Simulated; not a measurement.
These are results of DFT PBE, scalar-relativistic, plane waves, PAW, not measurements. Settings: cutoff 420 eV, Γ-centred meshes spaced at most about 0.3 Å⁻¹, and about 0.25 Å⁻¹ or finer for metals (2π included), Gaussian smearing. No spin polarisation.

Temperature and zero-point effects are left out.

Question: Which of these relaxed structures of Sn2Bi2S is the lowest in energy?
A.

```
Sn Bi S
1.0
     4.29920    0.00000    0.00000
    -2.14960    3.72322    0.00000
     0.00000    0.00000    9.19810
Sn Bi S
2 2 1
Direct
  0.33333 0.66667 0.59923
  0.66667 0.33333 0.40077
  0.33333 0.66667 0.19138
  0.66667 0.33333 0.80862
  0.00000 0.00000 0.00000
```

B.

```
Sn Bi S
1.0
     5.43778    0.00000    0.00000
     0.00000    5.43778    0.00000
     0.00000    0.00000    8.41547
Sn Bi S
2 2 1
Direct
  0.50000 0.00000 0.00000
  0.00000 0.50000 0.00000
  0.50000 0.50000 0.67138
  0.50000 0.50000 0.32862
  0.50000 0.50000 0.00000
```

Answer: A. The other, B, lies 0.57 eV/atom higher. Forms: A P-3m1; B P4/mmm. Counting Bi or Sn atoms around S (for each partner element, those within 1.25 times its shortest distance or 1.15 times the sum of covalent radii, where it is the nearest in units of that sum or under 1.3; the shortest distance is added where it exceeds 1.18 times the sum of covalent radii): A has S 6 from 3.0 Å; B has S 6. Both come from invented guesses. Even the lowest of the cells shown lies +0.07 eV/atom against the elements.

Spin–orbit coupling, which can matter for Bi, is left out. Cells relaxed within their symmetry can be saddle points. Some candidate types were left out of the draw beforehand, so a known form may be missing.
